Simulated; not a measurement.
Elements on the sites of an ideal fcc lattice, at a guessed lattice constant:

```
CELL_PARAMETERS angstrom
-4.31604 4.31604 -4.31604
4.31604 4.31604 4.31604
4.31604 -4.31604 -4.31604
ATOMIC_POSITIONS crystal
Y 0.50000 0.00000 0.50000
Y 0.50000 0.75000 0.75000
Y 0.00000 0.00000 0.00000
Y 0.00000 0.75000 0.25000
Pd 0.25000 0.00000 0.75000
Pd 0.75000 0.50000 0.75000
Pd 0.75000 0.00000 0.25000
Pd 0.25000 0.50000 0.25000
Ag 0.00000 0.25000 0.75000
Ag 0.25000 0.25000 0.50000
Ag 0.75000 0.75000 0.50000
Ag 0.75000 0.25000 0.00000
Ir 0.00000 0.50000 0.50000
Ir 0.50000 0.25000 0.25000
Ir 0.50000 0.50000 0.00000
Ir 0.25000 0.75000 0.00000
```

Cell and atoms were relaxed without symmetry on coarser meshes and computed once more. The calculation used DFT PBEsol, scalar-relativistic, plane waves, PAW.

Plane waves to 420 eV, a k mesh through Γ of 6×5×6 on the computed 16-atom cell and Gaussian smearing (0.10 eV); no spin polarisation.

The relaxation ran on 2×2×2 (shifted) and then 4×4×4 k points with a smearing of 0.1 eV, from sites shaken by 0.02 Å.

What does the relaxation give?

A volume of 17.79 Å³/atom and no gap on the mesh. It lies 0.42 eV/atom below the elements' standard states (static lattices, no corrections for gases). The atoms leave their sites by 0.87 Å (root mean square) and 1.00 Å at most, and the cell stretches by up to 10.1 % at fixed volume, so the lattice hasn't survived.

```xyz
16
Lattice="-4.0478 4.1617 -4.5611 3.7465 3.8566 4.5635 4.0472 -4.1638 -4.5625" Properties=species:S:1:pos:R:3 pbc="T T T"
Y    -0.5442    0.6406   -4.3007
Y     4.4369    1.1642   -2.2751
Y     3.5032   -3.5213   -4.8302
Y     0.1403    5.4452   -2.2895
Pd    1.8060   -1.1456   -4.5706
Pd    2.5794    1.5317   -4.5623
Pd   -2.2474    3.0054   -4.5566
Pd    2.5610    1.5273   -0.0021
Ag    3.2653   -1.7787   -2.2845
Ag    1.5206    0.3806   -2.2840
Ag    2.1208    3.1600   -2.2820
Ag    1.1707    0.3172   -6.8457
Ir    0.5139    3.3565   -4.5498
Ir   -0.6730    2.8137   -2.2799
Ir    0.5146    3.3739   -0.0152
Ir    1.8597    2.9996    2.2789
```

Spin-orbit coupling is left out, which matters for the bands of heavy elements.

Cost: 2 runs of about 8.8 core-minutes in all (earlier runs that led there not counted), on Intel Xeon 6975P-C (Granite Rapids) (shared hosts).